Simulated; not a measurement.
**CuTe (zincblende): equation of state**

One table from this session's results is given with a row withheld; the runs are named, their logs left out.

Method: DFT PBE, scalar-relativistic, plane waves, PAW.

3 further runs of the same task are left out: 2 that didn't finish, 1 set aside as unsound or not needed. Runs told in other sessions of the task aren't counted.

## The structure to begin with

Symmetry: F-43m, No. 216, cubic system. The conventional cell has a = 5.896 Å, b = 5.896 Å, c = 5.896 Å, α = 90.00°, β = 90.00°, γ = 90.00°. Around Cu (site symmetry -43m) lie 4 Te at 2.55 Å. Te (site symmetry -43m) is surrounded by 4 Cu at 2.55 Å.

Structure file:

```
Cu Te
1.0
     0.00000    2.94777    2.94777
     2.94777    0.00000    2.94777
     2.94777    2.94777    0.00000
Cu Te
1 1
Direct
  0.00000 0.00000 0.00000
  0.25000 0.25000 0.25000
```

This cell comes from an earlier session at PBE: 25.614 Å³/atom at 0.00 GPa, on a 10×10×10 mesh.

Volume factors to run: 0.980, 1.020, 0.960, 1.040, 1.070, 1.100, 0.945.

The first run:

input.yaml reads:

```yaml
crystal:
  lattice:
    - [0.0, 2.9279896986, 2.9279896986]
    - [2.9279896986, 0.0, 2.9279896986]
    - [2.9279896986, 2.9279896986, 0.0]
  atoms:
    - { symbol: Cu, position: [0.0, 0.0, 0.0], spin: 0.05 }
    - { symbol: Te, position: [0.25, 0.25, 0.25] }
basis:
  ecutwfc: 420
  ecutrho_ratio: 4
kpoints:
  mp_grid: { grid: [10, 10, 10] }
hamiltonian:
  xc: pbe
scf:
  occupations: { method: gaussian, width: 0.05 }
output:
  forces: true
  stress: true
  eigenvalues: true
  populations: true
magnetization:
  spin_polarized: true
```

Launch:

```
$ dft run input.yaml --threads 2 --pin off --max-ram 2662MiB --backend cpu --events-out ev --progress --plain --runs-dir out
```

Steps of the session up to this table: Volume × 0.980; Volume × 1.020; Scaling the volume by 0.960; Scaling the volume by 1.040; Volume × 1.070; Volume × 1.100; At 0.945 of the relaxed volume.

One table of the session follows, with a row left open; its other results are not shown here.

It belongs to the step «The fit». 

```
volume (Å³/atom)  energy (meV/atom)  pressure (GPa)
          24.206              15.13            3.64
          24.590               7.75            2.53
          25.102               1.86            1.19
          25.614               0.00            0.00
          26.127               1.74           -1.06
          26.639               6.67           -2.00
          27.407                  ?               ?
          28.176              37.20           -4.23
```

Estimate the missing values for volume (Å³/atom) = 27.407.

Worked estimate for «energy (meV/atom)». A straight line through the neighbours (26.639, 6.67) and (28.176, 37.20) gives 6.67 + (37.20 − 6.67) × (27.407 − 26.639) / (28.176 − 26.639) = 21.93; a parabola fitted to 3 rows on both sides gives 18.98.

The run gave: energy (meV/atom): 19.27; pressure (GPa): -3.21. In «energy (meV/atom)» the line misses by +2.66 and the parabola by -0.29.

Caveats from the session: Warnings in the runs' records: seeded moment not kept.

Cost: 8 of the runs behind this (inputs of 2 atoms) took 6.2 to 26 s of wall time each (median 7.2 s), on 2 threads of Arm Neoverse V2. The hosts were shared, so the times are rough. The program was a development build.
